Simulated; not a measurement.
# Two states of LaFeO3

```
Fe O La
1.0
     3.97955    0.00000    0.00000
     0.00000    3.97955    0.00000
     0.00000    0.00000    3.97955
Fe O La
1 3 1
Direct
  0.00000 0.00000 0.00000
  0.50000 0.00000 0.00000
  0.00000 0.50000 0.00000
  0.00000 0.00000 0.50000
  0.50000 0.50000 0.50000
```

Single point with PBE, with U_eff = 2.78 eV on Fe d (all-electron-ortho-atomic projectors). Cutoff 420 eV, PAW datasets, 6×6×6 Γ-centred k mesh, fermi-dirac filling (width 0.1 eV).

State A: no moments (no spin polarisation). State B: Fe1 up (collinear spin).

Q: Which state is lower, and how do they differ?

A: State B is lower by 285.0 meV an atom at zero smearing; in free energy at this smearing B lies -271.2 meV an atom from A.

```
state  free energy (meV/atom)  largest moment in a small sphere (μB)  net moment (μB/cell)  gap on mesh (eV)  pressure (GPa)  largest force (eV/Å)
    A                   271.2                                   0.00                  0.00             metal           -18.0                  0.00
    B                     0.0                                   3.78                  4.73             metal            -3.6                  0.00
```

Origin: a known structure type with other elements, at an estimated volume, so it need not be a known compound. Caveats: another magnetic order, which this cell may not hold, can open a gap; odd electron count without spin polarisation, so a magnetic state may lie lower.

Time and hardware: of two timed runs behind this (inputs of 5 atoms), the shorter took 42 s of wall time and the longer 9 min, on one thread (processor not recorded). The program was a development build.
